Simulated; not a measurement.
**Ti: properties of a relaxed candidate**

Aim: for this structure of Ti, see whether it has a gap, which orbitals make up the states near it and how charge is shared, tighten the relaxation, compute its phonons and repeat the electronic structure at other levels of theory.

Computed with an electronic-structure code (DFT PBE, scalar-relativistic, plane waves, PAW, unless a step names another level, unless a step's input says otherwise).

## 1. The system as given

It takes space group P6/mmm (No. 191, hexagonal). The conventional cell has a = 4.579 Å, b = 4.579 Å, c = 2.832 Å, α = 90.00°, β = 90.00°, γ = 120.00°. Ti (site symmetry 6/mmm) is surrounded by 14 Ti at 2.83 to 3.00 Å. Ti (site symmetry -6m2) is surrounded by 11 Ti at 2.64 to 3.00 Å.

Structure file:

```
CELL_PARAMETERS angstrom
4.57945 0.00000 0.00000
-2.28973 3.96592 0.00000
0.00000 0.00000 2.83171
ATOMIC_POSITIONS crystal
Ti 0.00000 0.00000 0.00000
Ti 0.33333 0.66667 0.50000
Ti 0.66667 0.33333 0.50000
```

The cell was relaxed beforehand at this level, from a distorted copy of a database structure. At a tolerance of 0.05 Å it has space group P6/mmm (No. 191); it has 17.14 Å³/atom, an uncorrected energy of -0.01 eV/atom over the standard state.

## 2. Static run: bands, density of states and charges

File input.yaml:

```yaml
crystal:
  lattice:
    - [4.5794527347, 0.0, 0.0]
    - [-2.2897263674, 3.9659224037, 0.0]
    - [0.0, 0.0, 2.8317110162]
  atoms:
    - { symbol: Ti, position: [0.0, 0.0, 0.0] }
    - { symbol: Ti, position: [0.3333333333, 0.6666666667, 0.5] }
    - { symbol: Ti, position: [0.6666666667, 0.3333333333, 0.5] }
basis:
  ecutwfc: 420
kpoints:
  mp_grid: { grid: [12, 12, 16] }
  band_path:
    path:
      - [[0.0, 0.0, 0.0], [0.5, 0.0, 0.0], [0.33333333, 0.33333333, 0.0], [0.0, 0.0, 0.0], [0.0, 0.0, 0.5], [0.5, 0.0, 0.5], [0.33333333, 0.33333333, 0.5], [0.0, 0.0, 0.5]]
      - [[0.5, 0.0, 0.5], [0.5, 0.0, 0.0]]
      - [[0.33333333, 0.33333333, 0.5], [0.33333333, 0.33333333, 0.0]]
    npoints: 14
hamiltonian:
  xc: pbe
scf:
  occupations: { method: gaussian, width: 0.1 }
  n_extra_bands: 7
output:
  forces: true
  stress: true
  eigenvalues: true
  populations: true
  dos: { projected: true, de: 0.02, nscf_kmesh: { grid: [15, 15, 20] } }
  bader: true
  write_density: true
  write_potential: true
  elf: true
  volumetric_format: npy
```

Launch:

```bash
dft run input.yaml --threads 1 --pin off --max-ram 2560MiB --backend cpu --events-out ev --progress --plain --runs-dir out
```

Standard output, shortened:

```text
Warning: RAYON_NUM_THREADS=1 ignored (pool sized by the plan → 1); use --threads N
scf.n_extra_bands = 7 over 18 filled bands (N_el = 36.0): the run solves 25 bands
[...]
Pseudopotentials: kind: paw
Pseudopotential: Ti, paw, valence charge 12, recommended cutoff 420 eV (normal), Ti.paw
Functional definition: PBE
[...]
Crystal: 3 atoms, lattice volume = 51.429 Å³
Basis set: ecut = 420 eV, 987 PW (Γ), exchange–correlation on 64×64×40 points (8 copies of the dense FFT grid, shifted against one another)
Bands: 25, of which v1, the nominal top of the filled ones, is band 18 counted from 1 (17 counted from 0)
Symmetry: 24 space group operations
Space group: P6/mmm (ITA 191), of the structure as read, at distance tolerance 3.7e-5 Å
k-points: 171 of 2304
[...]
SCF iter   1: F=—  HF=-7499.036442 eV  |F-HF|=—  |Δ(HF+E_count)|=         —  Δρ=1.11e-2  dr2=8.65e-2  ethr=1.77e-3  ⟨swp⟩=3.9  Hψ=15676  notcnv=0
[...]
SCF iter   6: F=-7499.023836 eV  HF=-7499.023836 eV  |F-HF|=3.72e-8  |Δ(HF+E_count)|=   2.73e-7  Δρ=1.05e-5  dr2=5.22e-8  ethr=2.78e-10  ⟨swp⟩=9.8  Hψ=25230  notcnv=0
[...]
NSCF: frozen V_eff on 129 k-points
NSCF: frozen V_eff on 297 k-points
SCF converged after 6 iterations
Free energy (F): -7499.023836 eV
[...]
E sigma→0 (E₀):  -7499.016915 eV
Entropy (-TS):   -0.013843 eV (-4.614 meV/atom)
Fermi energy:    13.472619 eV
[...]
--- Forces (eV/Å), atoms counted from 1 ---
  atom   1  Ti     0.00000000     0.00000000     0.00000000
  atom   2  Ti     0.00000000     0.00000000     0.00000000
  atom   3  Ti    -0.00000000    -0.00000000     0.00000000
[...]
--- Stress (GPa, compression-positive) ---
        0.009116      -0.000000       0.000000
        0.000000       0.009116       0.000000
        0.000000       0.000000      -0.001204
  P = ⅓ Tr σ = 0.0057 GPa (0.057 kbar)
--- Band table (eV; the first three rows and the last of 171) ---
  k-point 0: bands = ["-43.3796", "-43.1154", "-42.9513", "-19.7070", "-19.7070", "-19.5966", "-19.5966", "-19.3215", "-19.1209", "-19.0387", "-19.0061", "-19.0061", "7.3896", "11.5316", "12.7597", "12.7597", "12.8520", "12.8520", "13.4473", "14.1504", "14.7623", "14.7623", "15.2846", [...]
--- Löwdin populations: 3 sites ---
  site symbol       q [e]
     0     Ti     11.7412
     1     Ti     11.9226
     2     Ti     11.9226
  spilling = 0.011489 (of n_electrons = 36.000000)
--- Bader charges: 3 sites ---
  site symbol  charge [e]  shift [e]
     0     Ti      0.4936     0.0000
     1     Ti     -0.2468     0.0000
     2     Ti     -0.2468     0.0000
  estimated error of the sums over rays = 2.7e-4 e
```

Wall time 32 s (1 thread of Arm Neoverse V2, shared host); peak memory 0.49 GiB.

Site by site:

| atom | Löwdin electrons | Bader charge (e) | Bader volume (Å³) |
| --- | --- | --- | --- |
| Ti1 | 11.74 | +0.49 | 14.9 |
| Ti2 | 11.92 | -0.25 | 18.2 |
| Ti3 | 11.92 | -0.25 | 18.2 |

The Löwdin counts miss 0.41 of the 36 electrons, which the atomic orbitals do not span, so they are no charges.

From bands.tsv, the levels nearest the Fermi level at the path's corners, in eV from the Fermi level:

| point | band 15 | band 16 | band 17 | band 18 | band 19 | band 20 | band 21 | band 22 |
| --- | --- | --- | --- | --- | --- | --- | --- | --- |
| Γ | -0.71 | -0.71 | -0.62 | -0.62 | -0.03 | 0.68 | 1.29 | 1.29 |
| M | -2.61 | -0.41 | -0.39 | -0.35 | 0.06 | 0.53 | 1.04 | 1.09 |
| K | -3.13 | -0.29 | -0.29 | -0.10 | 0.10 | 0.37 | 0.37 | 1.54 |
| Γ | -0.71 | -0.71 | -0.62 | -0.62 | -0.03 | 0.68 | 1.29 | 1.29 |
| A | -2.08 | -1.74 | -1.62 | -1.62 | 1.05 | 1.05 | 1.25 | 1.25 |
| L | -1.69 | -1.16 | -0.69 | -0.64 | 0.36 | 0.81 | 0.92 | 1.04 |
| H | -1.43 | -1.11 | -1.11 | -0.95 | 0.66 | 0.66 | 0.78 | 0.78 |
| A | -2.08 | -1.74 | -1.62 | -1.62 | 1.05 | 1.05 | 1.25 | 1.25 |
| L | -1.69 | -1.16 | -0.69 | -0.64 | 0.36 | 0.81 | 0.92 | 1.04 |
| M | -2.61 | -0.41 | -0.39 | -0.35 | 0.06 | 0.53 | 1.04 | 1.09 |
| H | -1.43 | -1.11 | -1.11 | -0.95 | 0.66 | 0.66 | 0.78 | 0.78 |
| K | -3.13 | -0.29 | -0.29 | -0.10 | 0.10 | 0.37 | 0.37 | 1.54 |

Counts of states by energy window (eV from the Fermi level), total and by projection:

```
from  to  total  Ti 4s  Ti 3d
  -6  -5   0.20   0.17   0.00
  -5  -4   0.43   0.36   0.02
  -4  -3   0.77   0.57   0.15
  -3  -2   2.38   0.83   1.48
  -2  -1   3.97   0.33   3.50
  -1   0   4.20   0.15   3.75
   0   1   4.86   0.20   4.43
```

The solved bands begin to run out at 1.9 eV, so nothing above is shown.

Below -6 eV lie 24 or so more states.

Density in a lattice plane of the grid's cell (edges 4.58 and 4.58 Å, at 0.500 of the third edge), which holds Ti.

Ten even steps from ' ' (0.19 e/Å³) to '@' (9.94 e/Å³):
```
                                                
                                                
                  ......                        
              ..--====--..                      
            ::++######==::                      
          ::++%%@@@@##==::                      
        ..==##@@@@@@**--..                      
        ::++##%%%%**--..                        
        ::==++++==::..                          
        ..::::::..              ..::::::..      
                            ..::==++++==::      
                          ..--**%%%%##++::      
                        ..--**@@@@@@##==..      
                        ::==##@@@@%%++::        
                        ::==######++::          
                        ..--====--..            
                          ......                
                                                
                                                
                                                
```
Columns run along the first of these edges and rows up along the second, over one cell in 24 and 20 even steps from the bottom left corner. Atoms in the plane (fractional): Ti at (0.33, 0.67), Ti at (0.67, 0.33).

ELF in the same plane.

Values, 12 rows by 12 columns:
```
0.25 0.45 0.61 0.44 0.19 0.15 0.14 0.19 0.45 0.61 0.45 0.25
0.52 0.61 0.38 0.22 0.47 0.59 0.46 0.20 0.39 0.61 0.53 0.45
0.65 0.44 0.22 0.55 0.45 0.49 0.56 0.21 0.44 0.65 0.61 0.61
0.47 0.19 0.47 0.45 0.05 0.47 0.45 0.20 0.45 0.44 0.39 0.45
0.20 0.15 0.59 0.49 0.47 0.55 0.19 0.18 0.20 0.21 0.20 0.19
0.12 0.14 0.46 0.56 0.45 0.19 0.11 0.19 0.45 0.56 0.46 0.14
0.20 0.19 0.20 0.21 0.20 0.18 0.19 0.55 0.47 0.49 0.59 0.15
0.47 0.45 0.39 0.44 0.45 0.20 0.45 0.47 0.05 0.45 0.47 0.19
0.65 0.61 0.61 0.65 0.44 0.21 0.56 0.49 0.45 0.55 0.22 0.44
0.52 0.45 0.53 0.61 0.39 0.20 0.46 0.59 0.47 0.22 0.38 0.61
0.25 0.25 0.45 0.61 0.45 0.19 0.14 0.15 0.19 0.44 0.61 0.45
0.15 0.25 0.52 0.65 0.47 0.20 0.12 0.20 0.47 0.65 0.52 0.25
```
Columns run along the first of these edges and rows up along the second, over one cell in 12 and 12 even steps from the bottom left corner. Atoms in the plane (fractional): Ti at (0.33, 0.67), Ti at (0.67, 0.33).

Both are smooth fields of the valence electrons: close to the nuclei they are not physical.

Maxima of ELF outside the ion cores: 0.78 between the atoms, 1.9 Å from Ti.

## 3. Relaxing to 0.001 eV/Å, on the response runs' mesh and smearing

File input.yaml:

```yaml
crystal:
  lattice:
    - [4.5794527347, 0.0, 0.0]
    - [-2.2897263674, 3.9659224037, 0.0]
    - [0.0, 0.0, 2.8317110162]
  atoms:
    - { symbol: Ti, position: [0.0, 0.0, 0.0] }
    - { symbol: Ti, position: [0.3333333333, 0.6666666667, 0.5] }
    - { symbol: Ti, position: [0.6666666667, 0.3333333333, 0.5] }
basis:
  ecutwfc: 420
kpoints:
  mp_grid: { grid: [12, 12, 16] }
hamiltonian:
  xc: pbe
scf:
  occupations: { method: fermi_dirac, width: 0.15 }
output:
  forces: true
  stress: true
  eigenvalues: true
relax:
  adjacent_minimum: "off"
  f_tol: 0.001
  max_steps: 60
  cell: { stress_tol: 0.01 }
```

Launch:

```bash
dft run input.yaml --threads 1 --pin off --max-ram 2560MiB --backend cpu --events-out ev --progress --plain --runs-dir out
```

Standard output, shortened:

```text
Warning: RAYON_NUM_THREADS=1 ignored (pool sized by the plan → 1); use --threads N
band count auto-derived: 23 (N_el = 36.0; filled up to band 18; 22 by the electrons, moments and atoms)
[...]
Pseudopotentials: kind: paw
Pseudopotential: Ti, paw, valence charge 12, recommended cutoff 420 eV (normal), Ti.paw
Functional definition: PBE
[...]
Crystal: 3 atoms, lattice volume = 51.429 Å³
Basis set: ecut = 420 eV, 987 PW (Γ), exchange–correlation on 64×64×40 points (8 copies of the dense FFT grid, shifted against one another)
Bands: 23, of which v1, the nominal top of the filled ones, is band 18 counted from 1 (17 counted from 0)
Symmetry: 24 space group operations
Space group: P6/mmm (ITA 191), of the structure as read, at distance tolerance 3.7e-5 Å
k-points: 171 of 2304
[...]
SCF iter   1: F=—  HF=-7499.142315 eV  |F-HF|=—  |Δ(HF+E_count)|=         —  Δρ=8.34e-3  dr2=3.98e-2  ethr=1.77e-3  ⟨swp⟩=3.4  Hψ=12564  notcnv=0
[...]
  atom   2  Ti     0.00000000     0.00000000     0.00000000
  atom   3  Ti    -0.00000000    -0.00000000     0.00000000
[...]
--- Stress (GPa, compression-positive) ---
       -0.002648      -0.000000       0.000000
       -0.000000      -0.002648       0.000000
        0.000000       0.000000       0.008892
  P = ⅓ Tr σ = 0.0012 GPa (0.012 kbar)
--- Band table (eV; the first three rows and the last of 171) ---
[... band rows left out ...]
[...]
--- Relaxed structure (3 steps of the walk, 3 accepted, 1 SCFs on fresh bases) ---
  F+E_penalty+E_count = -7499.13542772 eV   max|allowed force component| = 1.419e-16 eV/Å   (the final SCF, on the basis selected at the relaxed cell)
  cell:  # Å, volume = 51.6172 Å³
    - [4.589681714985613, 2.8931963622896485e-11, 0.0]
    - [-2.2948408575178623, 3.974780960448004, 0.0]
    - [0.0, 0.0, 2.8294284383222887]
  atoms:
    - { symbol: Ti, position: [-4.483765887163432e-35, 1.0791548309223802e-35, 0.0] }
    - { symbol: Ti, position: [0.3333333333333333, 0.6666666666666665, 0.49999999999999983] }
    - { symbol: Ti, position: [0.6666666666666666, 0.3333333333333333, 0.49999999999999983] }
```

It took 39 s on 1 thread of Arm Neoverse V2, shared host; peak memory 0.45 GiB.

The steps of the relaxation:

| step | energy from step 1 (eV/cell) | largest force component (eV/Å) | pressure (GPa) | volume (Å³) |
| --- | --- | --- | --- | --- |
| 1 | 0.0000 | 0.0000 | 0.39 | 51.43 |
| 2 | -0.0003 | 0.0000 | -0.26 | 51.74 |
| 3 | -0.0004 | 0.0000 | 0.00 | 51.62 |
| 4 | -0.0004 | 0.0000 | 0.00 | 51.62 |

Step 1 is the start. Step 4 repeats the geometry before it on a plane-wave basis chosen anew for that cell, so its energy need not be comparable with the rows above.

|  | before | after | change |
| --- | --- | --- | --- |
| a (Å) | 4.579 | 4.590 | +0.2 % |
| b (Å) | 4.579 | 4.590 | +0.2 % |
| c (Å) | 2.832 | 2.829 | -0.1 % |
| volume (Å³/atom) | 17.14 | 17.21 | +0.4 % |
| shortest distance (Å) | 2.644 | 2.650 | +0.2 % |
| space group (0.01 Å) | P6/mmm | P6/mmm | same |

The run keeps the 24 symmetry operations of the start, so it could not have lowered the symmetry.

## 4. Force constants and dispersion

File input.yaml:

```yaml
crystal:
  lattice:
    - [4.589681715, 0.0, 0.0]
    - [-2.2948408575, 3.9747809604, 0.0]
    - [0.0, 0.0, 2.8294284383]
  atoms:
    - { symbol: Ti, position: [0.0, 0.0, 0.0] }
    - { symbol: Ti, position: [0.3333333333, 0.6666666667, 0.5] }
    - { symbol: Ti, position: [0.6666666667, 0.3333333333, 0.5] }
basis:
  ecutwfc: 420
kpoints:
  mp_grid: { grid: [12, 12, 16] }
hamiltonian:
  xc: pbe
scf:
  occupations: { method: fermi_dirac, width: 0.15 }
output:
  eigenvalues: true
phonons:
  method: dfpt
  eigenvectors: true
  qmesh: [2, 2, 4]
  temperatures: { t_max: 1000, t_step: 100 }
  qpath:
    path:
      - [[0.0, 0.0, 0.0], [0.5, 0.0, 0.0], [0.33333333, 0.33333333, 0.0], [0.0, 0.0, 0.0], [0.0, 0.0, 0.5], [0.5, 0.0, 0.5], [0.33333333, 0.33333333, 0.5], [0.0, 0.0, 0.5]]
      - [[0.5, 0.0, 0.5], [0.5, 0.0, 0.0]]
      - [[0.33333333, 0.33333333, 0.5], [0.33333333, 0.33333333, 0.0]]
    npoints: 8
```

Launch:

```bash
dft run input.yaml --threads 1 --pin off --max-ram 2560MiB --backend cpu --events-out ev --progress --plain --runs-dir out
```

Standard output:

```text
Warning: phonons: the dynamical matrix that this run interpolates holds no multipole term above the dipole-dipole one, and a site of this crystal is no centre of inversion, so its interpolated transverse optical and acoustic branches and sound speeds can stay off near Gamma, and the density of states and the thermodynamics with them. What a run solves at a wave vector of phonons.qpoints, Gamma apart, where the deck admits one, is free of this, and under fd what a larger phonons.supercell samples
Warning: RAYON_NUM_THREADS=1 ignored (pool sized by the plan → 1); use --threads N
band count auto-derived: 23 (N_el = 36.0; filled up to band 18; 22 by the electrons, moments and atoms)
Engine: dft, aarch64-unknown-linux-gnu
Pseudopotentials: kind: paw
Pseudopotential: Ti, paw, valence charge 12, recommended cutoff 420 eV (normal), Ti.paw
Functional definition: PBE
  parameter kappa = 0.804
  parameter beta = 0.06672455060314922
  exchange = pbe_x(kappa = kappa, mu = beta*pi^2/3)
  correlation = pbe_c(beta = beta)
Crystal: 3 atoms, lattice volume = 51.617 Å³
Basis set: ecut = 420 eV, 987 PW (Γ), exchange–correlation on 64×64×40 points (8 copies of the dense FFT grid, shifted against one another)
Bands: 23, of which v1, the nominal top of the filled ones, is band 18 counted from 1 (17 counted from 0)
Symmetry: 24 space group operations
k-points: 171 of 2304
Non-local potential: Ti, projectors of the file, l = 0: 3, l = 1: 2, l = 2: 3, l = 3: 1
PAW form: soft (Blöchl's): semilocal exchange-correlation on the pseudo side does not see the compensation charge
PAW one-centre angular grid: Ti, 590 points (default); XC on 64 Gauss nodes
Initial density: superposition of atomic densities (neutral atoms: chi_scale 0, normalization atom), corrected by the library's trained network
Initial wavefunctions: pseudopotential atomic-orbital guess
Functional: x = pbe(κ = 0.804, μ = 0.2195149727645171), c = pbe(β = 0.06672455060314922)
SCF iter   1: F=—  HF=-7499.143153 eV  |F-HF|=—  |Δ(HF+E_count)|=         —  Δρ=8.42e-3  dr2=4.15e-2  ethr=1.77e-3  ⟨swp⟩=4.6  Hψ=31044  notcnv=0
automatic band count: the SCF goes on with 28 bands, as 23 were too few: they end inside the smearing window of the response
preconditioner: auto → none  [metal: Δε(μ)=0.008 eV  Ē_g=3.674 eV  σ=0.150 eV  W_gap=0.01  n_scr=8 (ndim 8)  ℏωp=17.9 eV  f_vac=0.000  D(μ)=3.28/eV (n_scr^D=32)  sad-step TF]
SCF iter   2: F=—  HF=-7499.137710 eV  |F-HF|=—  |Δ(HF+E_count)|=   5.44e-3  Δρ=5.08e-3  dr2=1.91e-2  ethr=1.15e-4  ⟨swp⟩=1.0  Hψ=6156  notcnv=0
SCF iter   3: F=—  HF=-7499.135476 eV  |F-HF|=—  |Δ(HF+E_count)|=   2.23e-3  Δρ=7.07e-4  dr2=3.75e-4  ethr=5.30e-5  ⟨swp⟩=1.1  Hψ=4813  notcnv=0
SCF iter   4: F=—  HF=-7499.135429 eV  |F-HF|=—  |Δ(HF+E_count)|=   4.69e-5  Δρ=1.12e-4  dr2=5.48e-6  ethr=1.04e-6  ⟨swp⟩=1.8  Hψ=5284  notcnv=0
SCF iter   5: F=—  HF=-7499.135427 eV  |F-HF|=—  |Δ(HF+E_count)|=   2.16e-6  Δρ=3.82e-5  dr2=6.41e-7  ethr=1.52e-8  ⟨swp⟩=2.5  Hψ=8274  notcnv=0
SCF iter   6: F=—  HF=-7499.135428 eV  |F-HF|=—  |Δ(HF+E_count)|=   1.36e-6  Δρ=3.59e-6  dr2=4.42e-9  ethr=1.78e-9  ⟨swp⟩=2.0  Hψ=7967  notcnv=0
SCF iter   7: F=—  HF=-7499.135428 eV  |F-HF|=—  |Δ(HF+E_count)|=  2.35e-10  Δρ=7.60e-7  dr2=3.77e-10  ethr=1.23e-11  ⟨swp⟩=2.5  Hψ=8106  notcnv=0
SCF iter   8: F=-7499.135428 eV  HF=-7499.135428 eV  |F-HF|=1.82e-12  |Δ(HF+E_count)|=  3.82e-11  Δρ=1.36e-7  dr2=7.76e-12  ethr=1.00e-12  ⟨swp⟩=3.4  Hψ=18446  notcnv=0
the search or the solves at the SCF's close seem to have found levels that the self-consistency loop had missed (the run counts 1). By its estimate they hold under 1e-12 electrons; where the run keeps them, the occupations were computed again with them
SCF 1 converged in 8 iterations: F = -7499.135428 eV  dr2 = 7.76e-12
Initial density: read from a saved state, or passed on in memory by an earlier SCF of this step, an earlier step, the calling program or the single point that the run made first
iter 1 solved again at ethr=5.32e-9 eV; its pass at ethr=3.10e-3 eV (dr2=1.92e-6 eV) is discarded
SCF iter   1: F=—  HF=-7499.135428 eV  |F-HF|=—  |Δ(HF+E_count)|=         —  Δρ=1.60e-7  dr2=8.48e-12  ethr=5.32e-9  ⟨swp⟩=3.7  Hψ=25576  notcnv=0
eigensolver tolerance schedule: the retry pair's looser diagonalisation over-reported the residual by 225959.17 of it (diagonalisation noise at 0.63 of the residual, at the tolerance the schedule requests for it); recorded, not acted on — ethr = c·dr2/N_el stays at c = 1.0e-1
preconditioner: auto → none  [metal: Δε(μ)=0.008 eV  Ē_g=2.654 eV  σ=0.150 eV  W_gap=0.01  n_scr=8 (ndim 8)  ℏωp=17.9 eV  f_vac=0.000  D(μ)=3.39/eV (n_scr^D=32)]
iter 2 did not close the SCF: its close was put off for the readings that it lacked (scf_convergence_deferred on its scf_iter line)
SCF iter   2: F=-7499.135428 eV  HF=-7499.135428 eV  |F-HF|=1.82e-12  |Δ(HF+E_count)|=   1.27e-7  Δρ=7.30e-8  dr2=1.97e-12  ethr=1.00e-12  ⟨swp⟩=2.4  Hψ=7438  notcnv=0
iter 3 did not close the SCF: its close was put off for the readings that it lacked (scf_convergence_deferred on its scf_iter line)
SCF iter   3: F=-7499.135428 eV  HF=-7499.135428 eV  |F-HF|=0.00e0  |Δ(HF+E_count)|=    0.00e0  Δρ=3.04e-8  dr2=5.55e-13  ethr=1.00e-12  ⟨swp⟩=1.0  Hψ=3933  notcnv=0
iter 4 did not close the SCF: its close was put off for the readings that it lacked (scf_convergence_deferred on its scf_iter line)
SCF iter   4: F=-7499.135428 eV  HF=-7499.135428 eV  |F-HF|=0.00e0  |Δ(HF+E_count)|=  9.09e-13  Δρ=7.78e-9  dr2=1.65e-14  ethr=1.00e-12  ⟨swp⟩=1.0  Hψ=3933  notcnv=0
iter 5 did not close the SCF: its close was put off for the readings that it lacked (scf_convergence_deferred on its scf_iter line)
SCF iter   5: F=-7499.135428 eV  HF=-7499.135428 eV  |F-HF|=1.82e-12  |Δ(HF+E_count)|=  2.73e-12  Δρ=2.30e-9  dr2=2.29e-15  ethr=1.00e-12  ⟨swp⟩=1.0  Hψ=3933  notcnv=0
SCF iter   6: F=-7499.135428 eV  HF=-7499.135428 eV  |F-HF|=9.09e-13  |Δ(HF+E_count)|=  9.09e-13  Δρ=3.74e-10  dr2=1.00e-16  ethr=1.00e-12  ⟨swp⟩=1.0  Hψ=8550  notcnv=0
SCF 2 converged in 6 iterations: F = -7499.135428 eV  dr2 = 1.00e-16
phonons: the bands overlap, so this run is a metal and interpolates without the dipole-dipole term. If the crystal is really an insulator or semiconductor, its LO-TO splitting is missing
NSCF: frozen V_eff on 171 k-points
NSCF: frozen V_eff on 387 k-points
DFPT response loops at q = (0, 0, 0) (fractional): preconditioner auto → Kerker (q_TF=auto, 2.569 Å⁻¹) (partly filled bands, converged f_vac=0.000); β = 1.00, the filter's whole step (`scf.mixing.beta` (0.50) is not read by the response loops under this deck's `scf.mixing.preconditioner`; to damp them name `kerker` or `kerker_dos`, under which they read `scf.mixing.beta`, and type it under 1.00, their step now; both keys bind the ground state too); Broyden in place of MSR1
NSCF: frozen V_eff on 1376 k-points
DFPT response loops at q = (0, 0, 0.25) (fractional): mixed as the last ones told, above
phonons.qmesh, q = [0.0000, 0.0000, 0.2500]: its response loops start from zero, take more passes and end by a threshold: the memory limit or budget leaves too little room for the subspace of the ground state's own states beside the solves, or none could be made (phonons.method)
NSCF: frozen V_eff on 774 k-points
DFPT response loops at q = (0, 0, -0.5) (fractional): mixed as the last ones told, above
NSCF: frozen V_eff on 774 k-points
DFPT response loops at q = (0, -0.5, 0) (fractional): mixed as the last ones told, above
NSCF: frozen V_eff on 1376 k-points
DFPT response loops at q = (0, -0.5, 0.25) (fractional): mixed as the last ones told, above
phonons.qmesh, q = [0.0000, -0.5000, 0.2500]: its response loops start from zero, take more passes and end by a threshold: the memory limit or budget leaves too little room for the subspace of the ground state's own states beside the solves, or none could be made (phonons.method)
```

Run time: 33 min. Hardware: 1 thread of Arm Neoverse V2, shared host.

It was stopped at the time limit.

(Part 1 of 2 ends here.)
